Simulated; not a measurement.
## B started on an Al site in wurtzite AlN, 96 atoms, charge 0

All numbers come from an electronic-structure code (PAW, plane waves, no spin–orbit coupling) at the single k point (¼, ¼, ¼) without its symmetry partners. The atoms were relaxed with PBEsol in a fixed cell; other functionals are single points on those atoms unless said otherwise. The valence top and gap of the host come from its small cell on a dense mesh, with the band extrema sought between the mesh points, lined up by the mean potential, PBEsol gap 4.09 eV, HSE06 gap 5.54 eV.

Cell: a = 9.341 Å, b = 10.787 Å, c = 9.967 Å, α = 90.00°, β = 90.00°, γ = 90.00°.

Nearest atoms after relaxation, from the placed atom (for vacancies from the middle of the vacant sites): N at 1.65 Å, N at 1.67 Å, N at 1.68 Å, N at 1.68 Å, Al at 2.98 Å, Al at 2.98 Å, Al at 2.98 Å, Al at 3.04 Å.

Chemical potentials μ are those of reference phases of the elements at zero temperature by the same functional (the usual solids, diamond for C, grey Sn, and the molecules H2, N2, O2, F2, Cl2, Br2 and S8).

| functional | E(defect) − E(host) − Σ nμ + q·E_VBM (eV) | monopole (eV) | alignment (eV) | formation energy at E_F = VBM (eV) | moment (μB) | wall time, shared host |
| --- | --- | --- | --- | --- | --- | --- |
| PBEsol | 2.11 | 0.00 | 0.00 | 2.11 | 0 (no spin) | 100 s on 7 threads of Neoverse-V2 (relaxation) |
| HSE06 | 2.55 | 0.00 | 0.00 | 2.55 | 0 (no spin) | 6 min on 7 threads of Neoverse-V2 |

HSE06 one-electron levels near the gap (the ten most localised at most), from the host's valence top:

```csv
level (eV),spin,filling,atoms sharing it,element of the atom with most weight
-0.23,both,2.00,59.0,spread
```

All elements are taken at their own reference at once; growth conditions shift these energies, within the limits that competing phases set.

One k point and a cell of this size can leave errors of several tenths of an eV in such numbers.
